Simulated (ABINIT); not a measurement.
Crystal: TiO.

```
Ti O
1.0
     3.00943    0.00000    0.00000
    -1.50472    2.60625    0.00000
     0.00000    0.00000    2.93706
Ti O
1 1
Direct
  0.00000 0.00000 0.00000
  0.66667 0.33333 0.50000
```

The cell comes from a database or a generator and needn't be the stable form of this composition.

Base run:

```yaml
Program: ABINIT 10.8.3 (patched build)
Functional: r2SCAN
Potentials_or_basis: JTH PAW PBE v2.0
Cutoff: 599 eV
k_mesh: 7 × 7 × 6
Occupations: gaussian, width 0.05 eV
Spin: collinear spin, ferromagnetic start
Starting_moments: "[2.0, 0.0] μB"
Hubbard_terms: Ti d U = 2 eV
```

Its results: pressure -25.5 GPa; net moment 0.00 μB per cell.

Task: The run is repeated on the same cell with these changes: hubbard terms from Ti d U = 2 eV to Ti d U = 6 eV. What comes out?

Result: Pressure -18.9 GPa; net moment 0.00 μB per cell.

Caveats: the PAW data sets were made with another functional, which shifts forces and pressure a little.

Of two timed runs behind this (r2SCAN+U single point; inputs of 2 atoms), the shorter took 2.3 min of wall time and the longer 2.6 min, on one thread of Arm Neoverse V1. Launch command: `abinit run.abi > log 2>&1`. The hosts were shared with other jobs, which can slow a run.
